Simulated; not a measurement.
Structure: BeF₂ in the fluorite structure, at its r2SCAN minimum. The symmetry is Fm-3m (No. 225, cubic); conventional cell a = 4.522 Å, 7.71 Å³ an atom. Around Be lie 8 F at 1.96 Å; around F lie 4 Be at 1.96 Å.

4 runs of a PAW code on this cell differ in the functional (and in the settings that go with it). Levels are in eV from each run's valence top; v1 is the last filled band, c1 the first empty one.

Run A, mean stress -3.8 GPa (compression positive):
```
point     v5     v3     v1     c1     c2     c3
    Γ  -3.99  -1.30  -1.30  11.05  15.58  15.58
    X  -5.74  -0.50   0.00  14.90  15.33  19.39
    U  -5.42  -1.52  -0.15  15.87  16.66  18.60
```

Run B, mean stress -1.6 GPa (compression positive):
```
point     v5     v3     v1     c1     c2     c3
    Γ  -4.49  -1.44  -1.44  18.90  23.68  23.68
    X  -6.31  -0.57   0.00  22.73  23.60  27.58
    U  -5.92  -1.63  -0.18  23.95  25.04  26.84
```

Run C, mean stress -3.6 GPa (compression positive):
```
point     v5     v3     v1     c1     c2     c3
    Γ  -3.91  -1.28  -1.28   9.97  14.62  14.62
    X  -5.61  -0.50   0.00  13.86  14.35  18.10
    U  -5.30  -1.49  -0.15  14.84  15.66  17.42
```

Run D, mean stress -0.8 GPa (compression positive):
```
point     v5     v3     v1     c1     c2     c3
    Γ  -3.86  -1.27  -1.27   9.33  13.76  13.76
    X  -5.58  -0.49   0.00  13.15  13.48  17.54
    U  -5.28  -1.49  -0.15  14.05  14.77  16.68
```

**Question.** Match the runs to DDH-PBE0, PBE0, r2SCAN0, Hartree-Fock.

**Answer.** A is DDH-PBE0, B is Hartree-Fock, C is r2SCAN0, D is PBE0. In order of the gap: PBE0 9.33, r2SCAN0 9.97, DDH-PBE0 11.05, Hartree-Fock 18.90 eV.

Note: simulated data, non-magnetic, for a generated structure that need not be the stable one.

The stress of a hybrid is loosely converged in these runs.

The meshes of the hybrids are coarse, so their gaps aren't converged to the digits shown.

Cost: 8 timed runs behind this (inputs of 3 atoms) took 0.96 to 27 s of wall time each (median 15 s), on 2 threads of Arm Neoverse V1. For example: PBE band structure, 0.96 s; r2SCAN relaxation, 5.3 s; PBE relaxation, 11 s; PBE0 single point, 19 s; r2SCAN0 single point, 27 s. Launch command: `dft run input.yaml --threads 2 --pin off --max-ram 2211MiB --backend cpu --events-out ev --progress --plain --runs-dir out`. The times give a sense of scale, and aren't a controlled comparison. The hosts were shared with other jobs. The program was a development build.
